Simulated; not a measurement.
# Which arrangement of a defect in cubic perovskite CsCaF3 is lowest?

Calculated with an electronic-structure code (density functional theory, PAW, plane waves); no spin–orbit coupling unless a column names it. Supercell Cu2Cs6Ca8F24, charge 0, a = 8.989 Å, b = 8.989 Å, c = 8.989 Å, α = 90.00°, β = 90.00°, γ = 90.00°, the single k point (¼, ¼, ¼) without its symmetry partners. All starts hold the same atoms, so total energies compare directly. Each was relaxed with PBEsol in a fixed cell; other functionals are single points on PBEsol atoms.

Starts (places in fractions of the cell):
- start 1: Cu started on a Cs site and Cu started on a Cs site, 7.78 Å apart on the ideal sites at (0.500, 0.500, 0.500; 0.000, 0.000, 0.000)
- start 2: Cu started on a Cs site and Cu started on a Cs site, 4.49 Å apart on the ideal sites at (0.500, 0.500, 0.500; 0.000, 0.500, 0.500)
- start 3: Cu started on a Cs site and Cu started on a Cs site, 6.36 Å apart on the ideal sites at (0.500, 0.500, 0.500; 0.000, 0.000, 0.500)

Task: Which start is likely to end lowest, and by about how much?

Result: PBEsol: start 2, by 0.12 eV over the next; HSE06: start 2, by 0.04 eV over the next.

```csv
start,PBEsol energy above the lowest (eV),HSE06 energy above the lowest (eV),"moment (μB; PBEsol, HSE06)",nearest atoms at the end (Å)
start 1,0.26,0.25,0 (no spin),"F 1.89, F 1.89, F 2.34, F 2.50"
start 2,0.00,0.00,0 (no spin),"F 2.07, F 2.10, F 2.19, Cu 2.43"
start 3,0.12,0.04,0 (no spin),"F 1.88, F 1.88, F 2.45, F 2.45"
```

The functionals agree on the lowest. The two lowest structures lie within 0.04 eV by HSE06, inside the errors of such a cell. In start 2 the two lie half a cell apart, so each meets a partner on both sides. In start 1, start 2, start 3 an atom moved over 1.2 Å, so the end is another structure than the start's name says.

Nearest atoms count from the first placed atom, else from the first vacant site. Each end is a point of small forces, not tested as a minimum, and a lower structure may exist that no start reached. The ideal cubic host may itself distort, and open points of one kind can be equal by symmetry.

Wall times with 40 atoms in the input: HSE06 single point (3 runs), 14 to 16 s each; PBEsol relaxation (3 runs), 15 to 19 s each. They ran on one NVIDIA GB300 GPU, with 8 threads of Arm Neoverse V2. Launch command: `dft run in.yaml --threads 8 --pin off --max-ram 118750MiB --runs-dir r --events-out ev --progress --plain --backend cuda --devices 0,`. This isn't a like-for-like benchmark. The machines were shared, and the program was a development build.
